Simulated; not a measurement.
Method: DFT PBE, scalar-relativistic, plane waves, PAW. All cells share a 420 eV cutoff and Γ-centred k meshes spaced at most about 0.3 Å⁻¹ (about 0.25 or finer for metals, 2π included). No spin polarisation.

Energies over the elements count from the elements' standard structures at the same level (N₂ as a molecule), with no fitted energy shifts.

These are static total energies at zero pressure. Only the structures computed here compete, so a lower one can exist.

A search for Zr2Zn2N gave 6 distinct relaxed structures. Coordination counts Zn or Zr atoms around N (for each partner element, those within 1.25 times its shortest distance or 1.15 times the sum of covalent radii, where it is the nearest in units of that sum or under 1.3; a plus sign parts groups by distance over the sum of covalent radii). Cells relaxed within their symmetry can be saddle points.

Question: Which structure of Zr2Zn2N came out lowest?

Answer: The one with space group P-3m1 (No. 164), reached from: a cell proposed by chemical analogy. It has a = 3.263 Å, c = 8.887 Å, 16.4 Å³/atom, no gap on the mesh. Zr is surrounded by 3 N at 2.26 Å, 3 Zn at 2.92 Å and 9 Zr at 3.14–3.26 Å; Zn has 3 Zn at 2.68 Å, 3 Zr at 2.92 Å and 6 Zn at 3.26 Å; around N lie 6 Zr at 2.26 Å. Its energy over the elements is −0.79 eV/atom. Whether it is stable depends on the other phases of the system, which aren't compared here. An observed structure of this formula, if there is one, may be missing.

Space group P-3m1 (No. 164). a = 3.263 Å, b = 3.263 Å, c = 8.887 Å, α = 90.00°, β = 90.00°, γ = 120.00°
| atom | site | symmetry | x | y | z |
| --- | --- | --- | --- | --- | --- |
| Zr | 2d | 3m. | 0.3333 | 0.6667 | 0.1412 |
| Zn | 2d | 3m. | 0.3333 | 0.6667 | 0.6071 |
| N | 1a | -3m. | 0.0000 | 0.0000 | 0.0000 |

Question: How much higher is the R-3m structure with 16.4 Å³/atom and coordination N 6 (reached from: a cell proposed by chemical analogy)?

Answer: 75 meV/atom. It has no gap on its mesh.

Question: How much higher is the P4/mmm structure with 15.9 Å³/atom and coordination N 4+2 (reached from: a cell proposed by chemical analogy)?

Answer: 133 meV/atom. It has no gap on its mesh.

Some candidate types were left out of the draw beforehand, so a known form may be missing.
